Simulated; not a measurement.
Theory: DFT PBE, scalar-relativistic, plane waves, PAW. Cutoff 420 eV, Γ-centred meshes of about 0.25 Å⁻¹ or finer for metals and 0.3 Å⁻¹ for insulators (2π included), Gaussian smearing. No spin polarisation.

Temperature and zero-point effects are left out.

Compare these two cells of Be3Se2O, each relaxed at this level.

A.

Space group P-62m (No. 189). a = 5.774 Å, b = 5.774 Å, c = 5.401 Å, α = 90.00°, β = 90.00°, γ = 120.00°
```csv
atom,site,symmetry,x,y,z
Be,3f,m2m,0.7314,0.0000,0.0000
Se,2c,-6..,0.3333,0.6667,0.0000
O,1a,-62m,0.0000,0.0000,0.0000
```

B.

Space group Cmc2_1 (No. 36). a = 10.147 Å, b = 5.740 Å, c = 5.442 Å, α = 90.00°, β = 90.00°, γ = 90.00°
```json
{"atom": "Be", "site": "8b", "symmetry": "1", "x": "0.6339", "y": "0.7954", "z": "0.4134"}
{"atom": "Be", "site": "4a", "symmetry": "m..", "x": "0.0000", "y": "0.8906", "z": "0.3282"}
{"atom": "Se", "site": "8b", "symmetry": "1", "x": "0.6596", "y": "0.8245", "z": "0.0072"}
{"atom": "O", "site": "4a", "symmetry": "m..", "x": "0.0000", "y": "0.1466", "z": "0.4998"}
```

Task: Which would you expect to be lower, and how large is the difference?

Result: B is lower, by 42 meV/atom. A has space group P-62m (No. 189), 26.0 Å³/atom and a gap of 2.88 eV on its mesh; B has Se and O ordered on wurtzite sites, space group Cmc2_1 (No. 36), 13.2 Å³/atom and a gap of 3.04 eV. Counting O or Se atoms around Be (for each partner element, those within 1.25 times its shortest distance or 1.15 times the sum of covalent radii, where it is the nearest in units of that sum or under 1.3), A has Be 3 and B has Be 4. In A, Be is surrounded by 1 O at 1.55 Å and 2 Se at 2.14 Å; Se has 3 Be at 2.14 Å; around O lie 3 Be at 1.55 Å. In B, Be on a site of symmetry 1 has 1 O at 1.67 Å and 3 Se at 2.23–2.26 Å; around Se lie 4 Be at 2.23–2.26 Å; O has 4 Be at 1.67–1.80 Å; 1 more site not described. Both come from trial cells of a structure search.

No dispersion correction is applied, so the spacing and binding between layers, chains or molecules are poorly described (P-62m), and this can change margins and order among such cells. Kohn–Sham gaps at this level usually fall short of measured ones. With atoms moved at random, B came back. A had no clear such test and can be a saddle point.

Timing: of two of the runs behind this (PBE cell relaxation; inputs of 6 to 12 atoms), the shorter took 26 s of wall time and the longer 3 min, on one thread of Arm Neoverse V2. Launch command: `dft run input.yaml --threads 1 --pin off --max-ram 2560MiB --backend cpu --events-out ev --progress --plain --runs-dir out`. The hosts were shared with other jobs. The program was a development build.
